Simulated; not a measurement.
This trial cell of Ti5Ge3 was written down by chemical analogy (I4/mcm, No. 140). Its size is a guess.

```cif
data_structure
_symmetry_space_group_name_H-M 'P 1'
_symmetry_Int_Tables_number 1
_cell_length_a 7.4088
_cell_length_b 7.4088
_cell_length_c 7.4088
_cell_angle_alpha 96.777
_cell_angle_beta 96.777
_cell_angle_gamma 139.818
_cell_volume 246.42
loop_
_atom_site_label
_atom_site_type_symbol
_atom_site_fract_x
_atom_site_fract_y
_atom_site_fract_z
_atom_site_occupancy
Ti1 Ti 0.27700 0.42600 0.70300 1
Ti2 Ti 0.92600 0.77700 0.70300 1
Ti3 Ti 0.72300 0.57400 0.29700 1
Ti4 Ti 0.07400 0.22300 0.29700 1
Ti5 Ti 0.22300 0.92600 0.14900 1
Ti6 Ti 0.57400 0.27700 0.85100 1
Ti7 Ti 0.75000 0.25000 0.50000 1
Ti8 Ti 0.25000 0.75000 0.50000 1
Ti9 Ti 0.77700 0.07400 0.85100 1
Ti10 Ti 0.42600 0.72300 0.14900 1
Ge1 Ge 0.25000 0.25000 0.00000 1
Ge2 Ge 0.75000 0.75000 0.00000 1
Ge3 Ge 0.16500 0.66500 0.83000 1
Ge4 Ge 0.83500 0.33500 0.17000 1
Ge5 Ge 0.33500 0.16500 0.50000 1
Ge6 Ge 0.66500 0.83500 0.50000 1
```

Method: DFT PBE, scalar-relativistic, plane waves, PAW. Cutoff 420 eV, Gaussian smearing, Γ-centred meshes. Cell and atoms relax first on a coarse mesh, the cell is then made exact in the group found at 0.06 to 0.08 Å, and last on a converged mesh; the steps can't lower the symmetry of their start. No spin polarisation.

A guess keeps its type if space group and coordination stay and the shape of the cell changes little (axis ratios within about 15 %, angles within 6°); the volume may change.

Question: Does it keep its structure type, or change into something else?

Answer: It keeps its type. The symmetry stays I4/mcm (No. 140). The volume per atom grows by 4.3 %, from 15.4 to 16.1 Å³. The shortest distance stays 2.54 Å (Ge–Ge and Ti–Ti). The ratio c/a of the conventional cell changes by a factor of 0.98. Counting neighbours within 15 % of an atom's shortest distance, the start has Ge 10, Ti 6/9 and the end Ge 10, Ti 6/9.

Formation energies are uncorrected and refer to the elements' standard structures at the same level.

Question: At what energy does it end?

Answer: −0.67 eV/atom.

The last run used an 8×8×8 mesh for its 16-atom cell and Gaussian smearing of 0.10 eV. Symmetry constrained the relaxation, so the result can be a saddle point. Another cell of the same search, in P6_3/mcm, lies 29 meV/atom lower, so this cell isn't the stable form at this level.

In counts of neighbours, a slash parts the counts of unlike sites.

Wall time of the runs with 16 atoms in the input, where recorded: PBE single point, 64 s; PBE cell relaxation (3 runs), 59 s to 4.6 min each. They ran on one thread of Intel Xeon 6975P-C (Granite Rapids). Launch command: `dft run input.yaml --threads 1 --pin off --max-ram 2560MiB --backend cpu --events-out ev --progress --plain --runs-dir out`. The times give a sense of scale, and aren't a controlled comparison. The hosts were shared, so the times are rough. The program was a development build.
